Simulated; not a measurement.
Computed with an electronic-structure code, DFT PBE, scalar-relativistic, plane waves, PAW. Settings: cutoff 420 eV, Γ-centred meshes spaced at most about 0.3 Å⁻¹, and about 0.25 Å⁻¹ or finer for metals (2π included), Gaussian smearing. No spin polarisation.

Each guess is relaxed in cell and atoms at zero pressure, on a coarse mesh first where it starts far from rest and then on a converged one. The steps can't lower the symmetry of the start, but it can rise. Energies are static (0 K, no zero-point motion).

Two unrelaxed guesses for CaZr:

A.

```xyz
2
Lattice="3.7503 0.0000 0.0000 0.0000 3.7503 0.0000 0.0000 0.0000 3.7503" Properties=species:S:1:pos:R:3 pbc="T T T"
Ca    1.8751    1.8751    1.8751
Zr    0.0000    0.0000    0.0000
```

B.

```xyz
2
Lattice="0.0000 2.8413 2.8413 2.8413 0.0000 2.8413 2.8413 2.8413 0.0000" Properties=species:S:1:pos:R:3 pbc="T T T"
Ca    2.8413    2.8413    2.8413
Zr    0.0000    0.0000    0.0000
```

Problem. Where do they end, and which end is lower?

Solution. A ends lower, by 0.73 eV/atom. A: Pm-3m at 26.4 Å³/atom → Pm-3m (caesium chloride type) at 28.9 Å³/atom; B: Fm-3m at 22.9 Å³/atom → Fm-3m (rock salt type) at 30.8 Å³/atom. Counting all near atoms (those within 1.25 times the shortest distance at each site; a plus sign parts nearer from farther groups), the end of A has Ca 8+6, Zr 8+6 and the end of B has Ca 6, Zr 6. End of A. Conventional cell: a = 3.866 Å. Around Ca lie 8 Zr at 3.35 Å and 6 Ca at 3.87 Å; Zr has 8 Ca at 3.35 Å and 6 Zr at 3.87 Å. End of B. Conventional cell: a = 6.267 Å. Ca is surrounded by 6 Zr at 3.13 Å; Zr has 6 Ca at 3.13 Å.

Ends held by symmetry can be saddle points. Neither end is the lowest form computed: that has Ca and Zr ordered on hcp sites, space group P-6m2 (No. 187) and lies 230 meV/atom below the better end. Even the lowest of the cells shown lies +0.62 eV/atom against the elements. Some types were kept out of the candidates beforehand, so the set may lack a known form.
